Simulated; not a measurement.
CoAs2 (CdI2-type structure): a workflow

Method: PBEsol, scalar-relativistic; collinear spin; PAW, 420 eV, 12×12×6 k-mesh, Gaussian smearing of 0.05 eV; PAW files: the program's generated set soft_2.

This is a trial structure; measured cells of the compound in the Crystallography Open Database are in space group P21/c.

Starting cell:

```xyz
3
Lattice="3.2065 0.0000 0.0000 -1.6033 2.7769 0.0000 0.0000 0.0000 5.1728" Properties=species:S:1:pos:R:3 pbc="T T T"
Co    0.0000    0.0000    0.0000
As    0.0000    1.8513    1.3035
As    1.6033    0.9256    3.8692
```

Starting moments (μB, in the order of the atoms): 1.5, 0.0, 0.0.

The runs in order:

| run | level | k-mesh | kind | V (Å³/atom) | P (GPa) | E − E(final) (meV/atom) | gap on the mesh (eV) |
| --- | --- | --- | --- | --- | --- | --- | --- |
| 1 | PBEsol | 12×12×6 | cell and atoms relaxed | 15.18 | 0.0 | 0.0 | metal |

The cell is relaxed to zero pressure at this level.

The final structure (symmetry read at 0.01 Å). The structure is trigonal, space group P-3m1 (No. 164). The conventional cell has a = 3.241 Å, b = 3.241 Å, c = 5.007 Å, α = 90.00°, β = 90.00°, γ = 120.00°. Around Co (site symmetry -3m) lie 6 As at 2.35 Å. As (site symmetry 3m) is surrounded by 3 Co at 2.35 Å. (Shells end 15 % past the nearest neighbour.)

- At the final geometry the gap, band path included, is zero (metallic) and no site carries a moment.
- The equation of state gives B0 = 104 GPa.
- Against the elements' standard states, run alike and uncorrected, the formation energy is -0.07 eV/atom.
- The runs in the table took roughly 4 core-minutes.

**Why it comes out so.**

With 47 valence electrons in the calculation's cell and no magnetic order, the bands, two electrons each, can't all be full or empty: band theory demands a metal. (Only strong correlation, outside this picture, could make a Mott insulator of it.)

The starting moments died out; a magnetic state reached from other starts isn't excluded.
